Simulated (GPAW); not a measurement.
Crystal: InPd.

```
In Pd
1.0
     0.00000    2.74607    2.74607
     2.74607    0.00000    2.74607
     2.74607    2.74607    0.00000
In Pd
1 1
Cartesian
  0.0000 0.0000 0.0000
  2.7461 2.7461 2.7461
```

The cell was built by a generator and needn't be a form met in nature.

| Item | Value |
| --- | --- |
| Program | GPAW 26.7.0 |
| Task | relaxation of cell and atoms |
| Functional | RPBE |
| Potentials or basis | the program's PAW data sets (release 1.2.1) made for this functional |
| Cutoff | 600 eV |
| Basis | pw |
| k mesh | 8 × 8 × 8 |
| Occupations | fermi-dirac, width 0.05 eV |
| Spin | no spin polarisation |

At the start: pressure 2.6 GPa; volume 20.71 Å³/atom.

Q: How do energy, volume and symmetry change on relaxing?

A: Over 3 steps the energy falls by 5.3 meV/atom and the volume is 21.35 Å³/atom (+3.1 %); space group Fm-3m (No. 225, to 0.05 Å).

Step by step:
```csv
step,energy change (eV),largest force (eV/Å),pressure (GPa),volume (Å³)
1,0.0000,0.0000,2.61,41.42
2,-0.0043,0.0000,1.98,41.72
3,-0.0107,0.0000,0.10,42.70
```

Final structure:
```cif
data_structure
_symmetry_space_group_name_H-M 'P 1'
_symmetry_Int_Tables_number 1
_cell_length_a 3.9234
_cell_length_b 3.9234
_cell_length_c 3.9234
_cell_angle_alpha 60.000
_cell_angle_beta 60.000
_cell_angle_gamma 60.000
_cell_volume 42.70
loop_
_atom_site_label
_atom_site_type_symbol
_atom_site_fract_x
_atom_site_fract_y
_atom_site_fract_z
_atom_site_occupancy
In1 In 0.00000 0.00000 0.00000 1
Pd1 Pd 0.50000 0.50000 0.50000 1
```

Caveat: the real-space grid changes only in steps as the cell moves.

Time and hardware: the RPBE cell relaxation behind this (2 atoms in its input) took 74 s of wall time on one thread of Intel Xeon Platinum 8259CL (Skylake/Cascade Lake). The host was shared with other jobs.
